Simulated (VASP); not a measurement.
Crystal: Te2Br.

```
Te Br
1.0
     0.00000    3.75720    3.75720
     3.75720    0.00000    3.75720
     3.75720    3.75720    0.00000
Te Br
2 1
Direct
  0.25000 0.25000 0.25000
  0.75000 0.75000 0.75000
  0.00000 0.00000 0.00000
```

The cell was built by a generator and needn't be a form met in nature.

```yaml
Program: VASP 6.6.1
Task: relaxation of cell and atoms
Functional: r2SCAN
Potentials_or_basis: VASP PAW PBE potentials, release 64 (Te, Br)
Cutoff: 600 eV
k_mesh: 6 × 6 × 6
Occupations: gaussian, width 0.05 eV
Spin: no spin polarisation
```

At the start: pressure -2.1 GPa; volume 35.36 Å³/atom.

Where does the relaxation end?

Over 3 steps the energy falls by 17.9 meV/atom and the volume is 32.85 Å³/atom (-7.1 %); space group Fm-3m (No. 225, to 0.05 Å).

Step by step:
```
step  energy change (eV)  largest force (eV/Å)  pressure (GPa)  volume (Å³)
   1              0.0000                0.0000           -2.11       106.08
   2             -0.0534                0.0000           -0.19        99.08
   3             -0.0537                0.0000           -0.01        98.56
```

Final structure:
```cif
data_structure
_symmetry_space_group_name_H-M 'P 1'
_symmetry_Int_Tables_number 1
_cell_length_a 5.1849
_cell_length_b 5.1849
_cell_length_c 5.1849
_cell_angle_alpha 60.000
_cell_angle_beta 60.000
_cell_angle_gamma 60.000
_cell_volume 98.56
loop_
_atom_site_label
_atom_site_type_symbol
_atom_site_fract_x
_atom_site_fract_y
_atom_site_fract_z
_atom_site_occupancy
Te1 Te 0.25000 0.25000 0.25000 1
Te2 Te 0.75000 0.75000 0.75000 1
Br1 Br 0.00000 0.00000 0.00000 1
```

Caveat: the PAW data sets were made with another functional, which shifts forces and pressure a little; an odd number of electrons without spin polarisation forces a metal; a magnetic or distorted state may lie lower.

Timing: the r2SCAN cell relaxation behind this (3 atoms in its input) took 5.9 min of wall time on one MPI rank of AMD EPYC 7R13 (Zen 3). Command: `mpirun -np 1 vasp_std > vasp.out`. The host was shared with other jobs.
